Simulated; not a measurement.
**ThMnSi (BaPtSb-type structure)**

Computed with an electronic-structure code (plane waves, PAW, 420 eV cutoff): PBEsol, scalar-relativistic, collinear spin, 8×8×8 k-mesh, Gaussian smearing of 0.05 eV. The datasets are the program's generated set soft_2.

```xyz
3
Lattice="4.0845 0.0000 0.0000 -2.0422 3.5373 0.0000 0.0000 0.0000 4.0157" Properties=species:S:1:pos:R:3 pbc="T T T"
Th    0.0000    0.0000    0.0000
Mn    2.0422    1.1791    2.0078
Si    0.0000    2.3582    2.0078
```

The start was a prototype's sites filled with these elements, not a measured cell.

Magnetic state: ferromagnetic, site spin moments Th -0.07; Mn 1.48 μB.

Cell and atoms are those of this level's equilibrium.

The cell has space group P-6m2 (read at 0.01 Å). In it the stress is 0.00, 0.00, -0.02, 0.00, 0.00, 0.00 GPa and the largest force component 0.000 eV/Å. Each change below starts from this cell, without further relaxation. Stress is in GPa, positive in compression, in the order xx, yy, zz, yz, xz, xy; energies are counted from the cell above and are free energies with the smearing's entropy, which match forces and stress in a metal.

Q: One atom was moved along a Cartesian axis, and these forces appeared. Which atom, and about how far?
| atom | Fx (eV/Å) | Fy | Fz |
| --- | --- | --- | --- |
| Th1 | 0.000 | 0.000 | -0.268 |
| Mn2 | 0.000 | 0.000 | 0.062 |
| Si3 | 0.000 | 0.000 | 0.206 |

A: Atom 1 (Th) is moved by 0.05 Å along z; the energy changes by 6.6 meV per cell.

For elements this heavy, spin–orbit coupling would shift levels and gaps; it isn't included here. The run wasn't fully tested for a lower electronic state. Site moments are of spin, integrated over atomic spheres. Only parallel moments were tried, so the real magnetic order may be another.

Run times: of two timed runs behind this (inputs of 3 atoms), the shorter needed 6.5 s of wall time and the longer 19 s, on 4 threads of Arm Neoverse V2. Of these: PBEsol single point, 6.5 s. Launch command: `dft run input.yaml --threads 4 --pin off --max-ram 4096MiB --backend cpu --events-out ev --progress --plain --runs-dir out`. The hosts were shared with other jobs. The program was a development build.
